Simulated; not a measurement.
**Li₃AlH₆ — ²⁷Al NMR of the central transition**

Cell: a COD entry (perhaps calculated rather than measured), its atoms then relaxed with PBE in this cell.

```cif
data_Li3AlH6
_symmetry_space_group_name_H-M 'R-3:H'
_symmetry_Int_Tables_number 148
_cell_length_a 8.0170
_cell_length_b 8.0170
_cell_length_c 9.4550
_cell_angle_alpha 90.000
_cell_angle_beta 90.000
_cell_angle_gamma 120.000
loop_
_atom_site_label
_atom_site_type_symbol
_atom_site_symmetry_multiplicity
_atom_site_Wyckoff_symbol
_atom_site_fract_x
_atom_site_fract_y
_atom_site_fract_z
Li Li 18 f 0.7103 0.6021 0.5408
Al7 Al 3 b 0.0000 0.0000 0.5000
Al8 Al 3 a 0.0000 0.0000 0.0000
H9 H 18 f 0.8501 0.4941 0.4454
H15 H 18 f 0.8042 0.8314 0.4002
```

One atom of each set is listed; the run and its k-mesh use a cell of 20 atoms with edges of 5.60, 5.60, 5.60 Å.

Method: Kohn–Sham DFT, r2SCAN, plane waves and PAW, scalar-relativistic, 500 eV cutoff, Γ-centred 5×5×5 k-points, Fermi–Dirac smearing 0.02 eV.

²⁷Al has I = 5/2 and Q = 146.6 mb (Pyykkö 2018); at 28.2 T its Larmor frequency is ν₀ = 313.1 MHz. Only the quadrupole interaction is simulated: positions count from each site's isotropic chemical shift, and J coupling is left out, as are shift anisotropy and dipolar coupling, which fast spinning averages.

(1) What does the ²⁷Al spectrum (fast magic-angle spinning) show for each site?

Answers

(1) 

```
site    first shell  C_Q (MHz)     η  P_Q (MHz)  δ_QIS (ppm)  breadth (kHz)
 Al7  6 H at 1.75 Å       2.60  0.00       2.60       -0.414          0.277
 Al8  6 H at 1.75 Å      -1.72  0.00       1.72       -0.180          0.121
```

δ_QIS = −(ν_Q²/30ν₀²)[I(I+1) − 3/4](1 + η²/3) × 10⁶ ppm with ν_Q = 3|C_Q|/[2I(2I−1)]; it falls as 1/B₀² in ppm, and the breadth as 1/B₀ in kHz.

An axis of threefold or higher order runs through Al7 and Al8, so V_zz lies along it and η is zero.

With these PAW files V_zz is typically within 2 to 3 % of all-electron values, but misses above 10 % occur on Al.

Time and hardware: the run behind this (20 atoms in its input) took 33 s of wall time on one thread of Arm Neoverse V1. The command was `dft run input.yaml --threads 1 --pin off --max-ram 2560MiB --backend cpu --events-out ev --progress --plain --runs-dir out`. The host was shared, and the program was a development build.
